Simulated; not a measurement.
Consider the substitution at a C–O bond: `C[O][Zn][O][SiH3]` + `NC(N)=O` → `CNC(N)=O` + `[OH][Zn][O][SiH3]`.

Isolated molecules relaxed with PBE0-D4/def2-TZVP; ΔE leaves out vibrations. CBS: MP2 limit from def2 TZ/QZ plus the TZ coupled-cluster correction, frozen cores. Scalar relativity is left out up to krypton. Each species was taken in one conformer, which may not be the lowest.

| species | CCSD/CBS(def2) energy (Eh) |
| --- | --- |
| `C[O][Zn][O][SiH3]` | -2259.48285 |
| `NC(N)=O` | -225.02740 |
| `CNC(N)=O` | -264.27058 |
| `[OH][Zn][O][SiH3]` | -2220.25527 |

(1) Work out ΔE.

Largest T1 diagnostic among the species: 0.016.

## Answers

(1) ΔE = (-264.27058) + (-2220.25527) − (-2259.48285) − (-225.02740) = -0.01560 Eh = -0.42 eV. CCSD(T)/CBS gives -0.44 eV.

In def2-TZVPP, CCSD(T) changes the Hartree–Fock value by −0.12 eV (the triples alone add −0.01 eV) and MP2 by −0.17 eV.

Wall-clock times of runs on species here: CCSD(T)/def2-TZVPP single point (2 runs), 29 s to 2.5 min each. They ran on 4 threads of Arm Neoverse V1. Shared hosts; development build.
